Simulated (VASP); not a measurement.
# AlFe in VASP: work function with PBE

Aim: the work function of AlFe with PBE.

Program: VASP 6.6.1. These are calculated values, not measurements. Logs are shortened: lines on timing, memory, paths and dates and some standing lists are left out, and cuts for length are marked.

### Step 1. Starting point

The cell holds a slab with vacuum, 12 atoms: a = 2.868 Å, b = 4.056 Å, c = 24.141 Å, α = 90.00°, β = 90.00°, γ = 90.00°.

The cell was built by a generator and needn't be a form met in nature.

### Step 2. Work function, PBE

Contents of INCAR:

```
SYSTEM = AlFe
PREC = Accurate ; ENCUT = 520
EDIFF = 1E-6 ; ISMEAR = 1
SIGMA = 0.1 ; LREAL = .False.
LASPH = .True. ; NELM = 150
ALGO = Normal ; ISIF = 2
LWAVE = .False. ; LCHARG = .True.
LDIPOL = .True. ; IDIPOL = 3
DIPOL = 0.5 0.5 0.500 ; GGA = PE
LVHAR = .True. ; LVACPOTAV = .True.
KPAR = 4
```

Contents of KPOINTS:

```
regular mesh
0
Gamma
  13 10 1
  0 0 0
```

Contents of POSCAR:

```
AlFe
1.0
    2.8682400000      0.0000000000      0.0000000000
    0.0000000000      4.0563038900      0.0000000000
    0.0000000000      0.0000000000     24.1407433200
Fe Al
6 6
Direct
    0.0000000000      0.0000000000      0.2899662200
    0.0000000000      0.5000000000      0.3739805700
    0.0000000000      0.0000000000      0.4579949200
    0.0000000000      0.5000000000      0.5420050800
    0.0000000000      0.0000000000      0.6260194300
    0.0000000000      0.5000000000      0.7100337800
    0.5000000000      0.5000000000      0.2899662200
    0.5000000000      0.0000000000      0.3739805700
    0.5000000000      0.5000000000      0.4579949200
    0.5000000000      0.0000000000      0.5420050800
    0.5000000000      0.5000000000      0.6260194300
    0.5000000000      0.0000000000      0.7100337800
```

Potentials or basis: VASP PAW PBE potentials, release 64 (Fe, Al).

Command:

```bash
> cat potpaw_PBE.64/Fe/POTCAR potpaw_PBE.64/Al/POTCAR > POTCAR
> mpirun -np 4 vasp_std > vasp.out
```

OUTCAR:

```text
SYSTEM = AlFe
   PREC = Accurate
   ENCUT = 520
   EDIFF = 1E-6
   ISMEAR = 1
   LREAL = .False.
   LASPH = .True.
   NELM = 150
   ISIF = 2
   GGA = PE

 ion  position               nearest neighbor table
   1  0.000  0.000  0.290-   7 2.48   7 2.48   7 2.48   7 2.48   8 2.48   8 2.48   2 2.87   2 2.87

   2  0.000  0.500  0.374-   8 2.48   8 2.48   8 2.48   8 2.48   9 2.48   9 2.48   7 2.48   7 2.48
                             3 2.87   3 2.87   1 2.87   1 2.87
   3  0.000  0.000  0.458-  10 2.48  10 2.48   9 2.48   9 2.48   9 2.48   9 2.48   8 2.48   8 2.48
                             4 2.87   4 2.87   2 2.87   2 2.87
   4  0.000  0.500  0.542-   9 2.48   9 2.48  10 2.48  10 2.48  10 2.48  10 2.48  11 2.48  11 2.48
                             3 2.87   3 2.87   5 2.87   5 2.87
   5  0.000  0.000  0.626-  11 2.48  11 2.48  11 2.48  11 2.48  10 2.48  10 2.48  12 2.48  12 2.48
                             4 2.87   4 2.87   6 2.87   6 2.87
   6  0.000  0.500  0.710-  12 2.48  12 2.48  12 2.48  12 2.48  11 2.48  11 2.48   5 2.87   5 2.87

   7  0.500  0.500  0.290-   1 2.48   1 2.48   1 2.48   1 2.48   2 2.48   2 2.48   8 2.87   8 2.87

   8  0.500  0.000  0.374-   2 2.48   2 2.48   2 2.48   2 2.48   3 2.48   3 2.48   1 2.48   1 2.48
                             9 2.87   9 2.87   7 2.87   7 2.87
   9  0.500  0.500  0.458-   4 2.48   4 2.48   3 2.48   3 2.48   3 2.48   3 2.48   2 2.48   2 2.48
                            10 2.87  10 2.87   8 2.87   8 2.87
  10  0.500  0.000  0.542-   3 2.48   3 2.48   4 2.48   4 2.48   4 2.48   4 2.48   5 2.48   5 2.48
                             9 2.87   9 2.87  11 2.87  11 2.87
  11  0.500  0.500  0.626-   5 2.48   5 2.48   5 2.48   5 2.48   4 2.48   4 2.48   6 2.48   6 2.48
                            10 2.87  10 2.87  12 2.87  12 2.87
  12  0.500  0.000  0.710-   6 2.48   6 2.48   6 2.48   6 2.48   5 2.48   5 2.48  11 2.87  11 2.87

  LATTYP: Found a simple orthorhombic cell.
 ALAT       =     2.8682400000
 B/A-ratio  =     1.4142135560
 C/A-ratio  =     8.4165702033

  Lattice vectors:

 A1 = (   2.8682400000,   0.0000000000,   0.0000000000)
 A2 = (   0.0000000000,   4.0563038900,   0.0000000000)
 A3 = (   0.0000000000,   0.0000000000,  24.1407433200)

Analysis of symmetry for initial positions (statically):
=====================================================================
 Subroutine PRICEL returns:
 Original cell was already a primitive cell.

 Routine SETGRP: Setting up the symmetry group for a
 simple orthorhombic supercell.

 Subroutine GETGRP returns: Found  8 space group operations
 (whereof  4 operations were pure point group operations)
 out of a pool of  8 trial point group operations.

The static configuration has the point symmetry C_2v.
 The point group associated with its full space group is D_2h.

Analysis of symmetry for dynamics (positions and initial velocities):
=====================================================================
 Subroutine PRICEL returns:
 Original cell was already a primitive cell.

 Routine SETGRP: Setting up the symmetry group for a
 simple orthorhombic supercell.

 Subroutine GETGRP returns: Found  8 space group operations
 (whereof  4 operations were pure point group operations)
 out of a pool of  8 trial point group operations.

The dynamic configuration has the point symmetry C_2v.
 The point group associated with its full space group is D_2h.

 Subroutine INISYM returns: Found  8 space group operations
 (whereof  4 operations are pure point group operations),
 and found     1 'primitive' translations

----------------------------------------------------------------------------------------

                                     Primitive cell

  volume of cell :     280.8643

  direct lattice vectors                    reciprocal lattice vectors
     2.868240000  0.000000000  0.000000000     0.348645859  0.000000000  0.000000000
     0.000000000  4.056303890  0.000000000     0.000000000  0.246529853  0.000000000
     0.000000000  0.000000000 24.140743320     0.000000000  0.000000000  0.041423745

  length of vectors
     2.868240000  4.056303890 24.140743320     0.348645859  0.246529853  0.041423745

[... 41 lines left out ...]
     0.000000000  0.024652985  0.000000000     0.000000000  0.100000000  0.000000000
     0.000000000  0.000000000  0.041423745     0.000000000  0.000000000  1.000000000

  Length of vectors
     0.026818912  0.024652985  0.041423745

  Shift w.r.t. Gamma in fractional coordinates (k-lattice)
     0.000000000  0.000000000  0.000000000

 Subroutine IBZKPT returns following result:
 ===========================================

 Found     42 irreducible k-points:

 Following reciprocal coordinates:
            Coordinates               Weight
  0.000000  0.000000  0.000000      1.000000
  0.076923  0.000000  0.000000      2.000000
  0.153846  0.000000  0.000000      2.000000
  0.230769  0.000000  0.000000      2.000000
  0.307692  0.000000  0.000000      2.000000
  0.384615  0.000000  0.000000      2.000000
[... 16 lines left out ...]
  0.076923  0.300000  0.000000      4.000000
  0.153846  0.300000  0.000000      4.000000
 [... further k-points ...]
   k-points           NKPTS =     42   k-points in BZ     NKDIM =     42   number of bands    NBANDS=     40
   number of dos      NEDOS =    301   number of ions     NIONS =     12
   total plane-waves  NPLWV = 129600
   dimension x,y,z NGX =    24 NGY =   30 NGZ =  180
   dimension x,y,z NGXF=    48 NGYF=   60 NGZF=  360
   ions per type =               6   6
   NGX,Y,Z   is equivalent  to a cutoff of  13.91, 12.30, 12.40 a.u.
   NGXF,Y,Z  is equivalent  to a cutoff of  27.82, 24.59, 24.79 a.u.
 SYSTEM =  AlFe
   PREC   = accura    normal or accurate (medium, high low for compatibility)
   ISTART =      0    job   : 0-new  1-cont  2-samecut
   ICHARG =      2    charge: 1-file 2-atom 10-const
   ISPIN  =      1    spin polarized calculation?
   LNONCOLLINEAR =      F non collinear calculations
   LSORBIT =      F    spin-orbit coupling
   LASPH  =      T    aspherical Exc in radial PAW
   ENCUT  =  520.0 eV  38.22 Ry    6.18 a.u.   5.33  7.54 44.89*2*pi/ulx,y,z
   NELM   =    150;   NELMIN=  2; NELMDL= -5     # of ELM steps
   EDIFF  = 0.1E-05   stopping-criterion for ELM
   LREAL  =      F    real-space projection
   EDIFFG = 0.1E-04   stopping-criterion for IOM
   NSW    =      0    number of steps for IOM
   IBRION =     -1    ionic relax: 0-MD 1-quasi-New 2-CG
   NFREE  =      0    steps in history (QN), initial steepest desc. (CG)
   ISIF   =      2    stress and relaxation
   ISYM   =      2    0-nonsym 1-usesym 2-fastsym
   POTIM  = 0.5000    time-step for ionic-motion
   TEBEG  =    0.0;   TEEND  =   0.0 temperature during run
   PSTRESS=    0.0 pullay stress
   NELECT =      66.0000    total number of electrons
   NUPDOWN=      -1.0000    fix difference up-down
   EMIN   =  10.00;   EMAX   =-10.00  energy-range for DOS
   EFERMI =   0.00;   METHOD = LEGACY
   ISMEAR =     1;   SIGMA  =   0.10  broadening in eV -4-tet -1-fermi 0-gaus
   EFERMI_NEDOS =   21; number of points for ismear=-14 and -15
   IALGO  =     38    algorithm
   IMIX   =      4    mixing-type and parameters
     AMIX     =   0.40;   BMIX     =  1.00
     AMIX_MAG =   1.60;   BMIX_MAG =  1.00
  volume/ion in A,a.u.               =      23.41       157.95
  Fermi-wavevector in a.u.,A,eV,Ry     =   1.010239  1.909074 13.885860  1.020582
  Thomas-Fermi vector in A             =   2.143216
   LORBIT       =      0    0 simple, 1 ext, 2 COOP (PROOUT), +10 PAW based schemes
   GGA     = PE    functional components
   LHFCALC =     F    Hartree Fock is set to
   AEXX    =    0.0000 exact exchange contribution
   IVDW    =     0    specifies the selected vdW correction
   LEPSILON=     F    determine dielectric tensor
   LRPA    =     F    only Hartree local field effects (RPA)
 non-spin polarized calculation
 Methfessel and Paxton  Order N= 1 SIGMA  =   0.10
  energy-cutoff  :      520.00
  volume of cell :      280.86
 maximum number of plane-waves:      7603
 NGX is ok and might be reduce to    24
   NGX = 11   NGY = 15   NGZ = 89

 number of electron      65.9999977 magnetization

 dipolmoment           0.000000      0.000000      0.000000 electrons x Angstroem

 Free energy of the ion-electron system (eV)
  ---------------------------------------------------
  ext. energy  EPLUGINS =         0.00000000
  ---------------------------------------------------
  free energy    TOTEN  =       -72.22656353 eV

  energy without entropy =      -72.22466311  energy(sigma->0) =      -72.22593006

 E-fermi :   1.8015     XC(G=0):  -6.9958

 val. band max:        1.8013259657   @ k =   0.3846   0.2000   0.0000
 cond. band min:       1.8018660252   @ k =   0.1538   0.4000   0.0000
 fundamental gap:      0.0005400595
 Fermi energy:         1.8015057032

 k-point     1 :       0.0000    0.0000    0.0000
  band No.  band energies     occupation
      1      -8.3074      2.00000
      2      -7.6668      2.00000
      3      -6.6298      2.00000
      4      -5.3002      2.00000
      5      -3.9201      2.00000
      6      -3.0529      2.00000
[... 1021 lines left out ...]
     39       3.2628     -0.00000
     40       3.3295     -0.00000

 [... further k-points ...]

------------------------ aborting loop because EDIFF is reached ----------------------------------------

  FORCE on cell =-STRESS in cart. coord.  units (eV):
  Direction    XX          YY          ZZ          XY          YZ          ZX
  --------------------------------------------------------------------------------------
  -------------------------------------------------------------------------------------
  Total       -3.9539977     -3.2498707     -0.4287586      0.0000000      0.0000000      0.0000000
  in kB      -22.5553921    -18.5387332     -2.4458329      0.0000000      0.0000000      0.0000000
  external PRESSURE =     -14.5133194 kB  Pullay stress =       0.0000000 kB

 VOLUME and BASIS-vectors are now :
 -----------------------------------------------------------------------------
  energy-cutoff  :      520.00
  volume of cell :      280.86
      direct lattice vectors                 reciprocal lattice vectors
     2.868240000  0.000000000  0.000000000     0.348645859  0.000000000  0.000000000
     0.000000000  4.056303890  0.000000000     0.000000000  0.246529853  0.000000000
     0.000000000  0.000000000 24.140743320     0.000000000  0.000000000  0.041423745

 POSITION                                       TOTAL-FORCE (eV/Angst)
 -----------------------------------------------------------------------------------
      0.00000      0.00000      7.00000         0.000000      0.000000      0.190247
      0.00000      2.02815      9.02817         0.000000      0.000000      0.121771
      0.00000      0.00000     11.05634         0.000000      0.000000     -0.066585
      0.00000      2.02815     13.08441         0.000000      0.000000      0.066585
      0.00000      0.00000     15.11257         0.000000      0.000000     -0.121771
      0.00000      2.02815     17.14074         0.000000      0.000000     -0.190247
      1.43412      2.02815      7.00000         0.000000      0.000000     -0.197902
      1.43412      0.00000      9.02817         0.000000      0.000000     -0.003653
      1.43412      2.02815     11.05634         0.000000      0.000000     -0.043324
      1.43412      0.00000     13.08441         0.000000      0.000000      0.043324
      1.43412      2.02815     15.11257         0.000000      0.000000      0.003653
      1.43412      0.00000     17.14074         0.000000      0.000000      0.197902
 -----------------------------------------------------------------------------------
    total drift:                                0.000000      0.000000      0.000000

  FREE ENERGIE OF THE ION-ELECTRON SYSTEM (eV)
  ---------------------------------------------------
  free  energy   TOTEN  =       -72.2265635349 eV

  energy  without entropy=      -72.2246631069  energy(sigma->0) =      -72.22593006

 vacuum level on the upper side and lower side of the slab         6.486         6.486
```

It took 5.2 min on 4 MPI ranks of Intel Xeon Platinum 8488C (Sapphire Rapids), shared host; peak memory 0.58 GiB.

What came out:

```
Free energy                     : -72.2266 eV
Largest force                   : 0.198 eV/Å
Band gap on the k mesh          : none (metal or under the smearing width)
Work function of the upper face : 4.68 eV
Work function of the lower face : 4.68 eV
```

Forces on the atoms (eV/Å):
```
Fe   0.000  0.000  0.190
Fe   0.000  0.000  0.122
Fe   0.000  0.000 -0.067
Fe   0.000  0.000  0.067
Fe   0.000  0.000 -0.122
Fe   0.000  0.000 -0.190
Al   0.000  0.000 -0.198
Al   0.000  0.000 -0.004
Al   0.000  0.000 -0.043
Al   0.000  0.000  0.043
Al   0.000  0.000  0.004
Al   0.000  0.000  0.198
```

Levels at points of the mesh, in eV from the Fermi level:
| k point | band 29 | band 30 | band 31 | band 32 | band 33 | band 34 | band 35 | band 36 | band 37 | band 38 |
| --- | --- | --- | --- | --- | --- | --- | --- | --- | --- | --- |
| (0.00, 0.00, 0.00) | -0.20 | -0.14 | -0.10 | 0.02 | 0.03 | 0.03 | 0.04 | 0.06 | 0.12 | 0.13 |
| (0.00, 0.50, 0.00) | -0.39 | -0.39 | -0.07 | -0.07 | 0.12 | 0.12 | 0.24 | 0.24 | 0.29 | 0.29 |
